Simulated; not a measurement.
**Which of these structures of InP lies lowest?**

These are results of an electronic-structure code, DFT, PBE, all-electron LAPW, scalar-relativistic, not measurements.

Each cell is taken as listed (from a database or a relaxation; residual pressures are under 0.6 GPa and forces under 0.08 eV/Å), on meshes of about 0.2 Å⁻¹ spacing; energies are extrapolated to zero smearing, with no zero-point or thermal terms. Other structures, the observed one among them, may be missing from this set and lie lower. No run is spin-polarised.

Spin–orbit coupling is left out, though it moves levels of the heavy atoms by tenths of an eV or more.

**Question.** Order the structures by energy per atom, lowest first, and give the differences.
A.
```cif
data_structure
_symmetry_space_group_name_H-M 'Fm-3m'
_symmetry_Int_Tables_number 225
_cell_length_a 5.5411
_cell_length_b 5.5411
_cell_length_c 5.5411
_cell_angle_alpha 90.000
_cell_angle_beta 90.000
_cell_angle_gamma 90.000
_cell_volume 170.13
loop_
_atom_site_label
_atom_site_type_symbol
_atom_site_symmetry_multiplicity
_atom_site_Wyckoff_symbol
_atom_site_fract_x
_atom_site_fract_y
_atom_site_fract_z
_atom_site_occupancy
In1 In 4 a 0.00000 0.00000 0.00000 1
P1 P 4 b 0.50000 0.00000 0.00000 1
```
(rocksalt type, relaxed by us; 14×14×14 mesh on the primitive cell, smearing 0.08 eV, P = 0.0 GPa)
B.
Space group P6_3mc (No. 186). a = 4.207 Å, b = 4.207 Å, c = 6.903 Å, α = 90.00°, β = 90.00°, γ = 120.00°
| atom | site | symmetry | x | y | z |
| --- | --- | --- | --- | --- | --- |
| In | 2b | 3m. | 0.3333 | 0.6667 | 0.0006 |
| P | 2b | 3m. | 0.3333 | 0.6667 | 0.3754 |
(wurtzite type, relaxed by us; 11×11×6 mesh on the primitive cell, smearing 0.05 eV, P = 0.0 GPa)

**Answer.** B (0 meV/atom), A (240 meV/atom).

Of two timed runs behind this (inputs of 2 to 4 atoms), the shorter needed 12 s of wall time and the longer 2.4 min, on one thread (processor not recorded). The program was a development build.
